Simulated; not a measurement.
This input for CsCl-type LaSi was spoiled on purpose:

```yaml
crystal:
  lattice:
    - [3.7312239563, 0.0, 0.0]
    - [0.0, 3.7312239563, 0.0]
    - [0.0, 0.0, 3.7312239563]
  atoms:
    - { symbol: LAx, position: [0.0, 0.0, 0.0] }
    - { symbol: Si, position: [0.5, 0.5, 0.5] }
basis:
  ecutwfc: 500
  ecutrho_ratio: 4
kpoints:
  mp_grid: { grid: [10, 10, 10] }
hamiltonian:
  xc: r2scan
scf:
  occupations: { method: gaussian, width: 0.05 }
  max_iter: 80
output:
  forces: true
  stress: true
```

Launched as:
```sh
dft run input.yaml --threads 2 --pin off --max-ram 2662MiB --backend cpu --events-out ev --progress --plain --runs-dir out
```

Question: What is wrong with it?

Answer: An unknown element. Against the sound input: crystal.atoms[0].symbol: "La" → "LAx" (the cap on iterations is only a precaution).

What the program printed:

```
Error: YAML parse error: error: line 7 column 17: `LAx` is not an element symbol (H … Og, case-exact)
```

The input was refused before any iteration. It ran for 0.02 s on 2 threads of Arm Neoverse V2, on a shared host, peak memory 0.02 GiB. The run before the change (r²SCAN, 500 eV, 10×10×10 mesh) gave:

| run | P (GPa) | gap on the mesh (eV) | cell moment (μB) | largest force component (eV/Å) |
| --- | --- | --- | --- | --- |
| sound | 0.0 | metal | – | 0.000 |

This is a trial structure; measured cells of the compound in the Crystallography Open Database are in space group Pnma.

Of that run: The cell is a metal with an odd number of electrons, and spin polarisation wasn't tried.
